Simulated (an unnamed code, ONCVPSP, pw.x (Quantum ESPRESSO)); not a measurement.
What a changed setting does to a pw.x run (fcc Pt)

Potential: optimised norm-conserving Vanderbilt (ONCV), ONCVPSP 4.0.1.1 (patched build), PBE; core [Kr] 4d10 4f14, reference 5s2 5p6 5d9 6s1; waves: 5s+6s: rc 1.75 bohr, ncon 4, nbas 7, qcut 7.9 1/bohr, 3 projectors, debl 2.2 Ha; 5p: rc 1.60 bohr, ncon 3, nbas 7, qcut 7.3 1/bohr, 3 projectors, debl 3.2 Ha; 5d: rc 1.35 bohr, ncon 4, nbas 8, qcut 6.7 1/bohr, 2 projectors, debl 1.6 Ha; local part: polynomial inside 1.20 bohr (lpopt 5, dvloc0 4.5 Ha); core correction: Teter function fitted to the true core (icmod 2), fcfact 0.25.

The reference run (k-mesh 14³, cutoffs 60/240 Ry, Fermi–Dirac 0.01 Ry, mixing_beta 0.4, conv_thr 1e-9, no spin) gives -1.24 GPa at 15.640 Å³/atom, where all-electron LAPW gives 0.53 GPa. This run, with its own iteration cap, changes smearing to box, a wrong or extreme entry chosen on purpose.

```
&control
  calculation='scf', prefix='x', pseudo_dir='./', outdir='./tmp', tstress=.true., disk_io='none'
/
&system
  ibrav=0, nat=1, ntyp=1, ecutwfc=60, ecutrho=240, nbnd=17,
  occupations='smearing', smearing='box', degauss=0.01
/
&electrons
  conv_thr=1e-09, mixing_beta=0.4, electron_maxstep=70
/
ATOMIC_SPECIES
Pt 1.0 Pt.UPF
CELL_PARAMETERS angstrom
  0.00000000 1.98488607 1.98488607
  1.98488607 0.00000000 1.98488607
  1.98488607 1.98488607 0.00000000
ATOMIC_POSITIONS crystal
Pt 0.0000 0.0000 0.0000
K_POINTS automatic
14 14 14 0 0 0
```

```bash
pw.x < Pt.scf.in > Pt.scf.out
```

How does the run end?

It stops with "set_occupations: smearing box unknown".

```
Error in routine  set_occupations (1):
      smearing box unknown
```

The run took about 0.6 s on one core of a shared host (AMD EPYC 7R43 64-Core Processor, 256 threads, 1004 GiB, load 78).

The version of Quantum ESPRESSO was 7.5.
